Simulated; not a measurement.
A generator proposed this cell of CrN.

Only a and b repeat, and vacuum parts the sheet from its images along c.

```
CELL_PARAMETERS angstrom
2.93025 0.00000 0.00000
0.00000 2.93025 0.00000
0.00000 0.00000 14.00000
ATOMIC_POSITIONS crystal
Cr 0.50000 0.50000 0.50000
N 0.00000 0.00000 0.50000
```

Level of theory: DFT PBE, scalar-relativistic, plane waves, PAW. Cutoff 420 eV; k points 6×6×1 on the computed 2-atom cell (Γ-centred); Gaussian smearing, width 0.10 eV; collinear spin from starting moments 3.0 0.0 μB.

Formation energies are uncorrected and refer to the elements' standard structures at the same level (N₂ as a molecule).

Problem. What does a single point on this coarse mesh give?

Solution. The largest force is 0.00 eV/Å (symmetry fixes the atoms), and the energy is +0.24 eV/atom against the elements. The shortest distance is 2.07 Å.

Problem. Is it a good guess?

Solution. A rough one: relaxing gains about 0.21 eV/atom (the start's value is from the coarse mesh, so the gain is rough) in 10 ionic steps and ends at +0.03 eV/atom on the finer mesh. The symmetry stays p4/mmm (No. 61). The area per atom shrinks by 13.6 %, from 4.3 to 3.7 Å². The shortest distance goes from 2.07 Å (Cr–N) to 1.93 Å (Cr–N). In-plane cell: a = 2.724 Å, b = 2.724 Å, γ = 90.0°, thickness 0.00 Å between the outermost nuclei. Cr at height 0.00 Å has 4 N at 1.93 Å; N at height 0.00 Å has 4 Cr at 1.93 Å.

The last run used collinear spin, a 20×20×1 mesh for its 2-atom cell and Gaussian smearing of 0.10 eV. The k mesh leaves some 4 meV/atom of noise in the energy of each metallic cell. The magnetic state reached may not be the lowest. The relaxation can't lower the symmetry of the start, and the grade says only how near the guess is to its own end. Symmetry constrained the relaxation, so the result can be a saddle point.

Wall time of the runs with 2 atoms in the input, where recorded: PBE single point, 6.8 s; PBE cell relaxation (2 runs), 34 to 94 s each. They ran on one thread of Arm Neoverse V2. Launch command: `dft run input.yaml --threads 1 --pin off --max-ram 2048MiB --backend cpu --events-out ev --progress --plain --runs-dir out`. Each time covers all that its run computed. The hosts were shared, so the times are rough. The program was a development build.
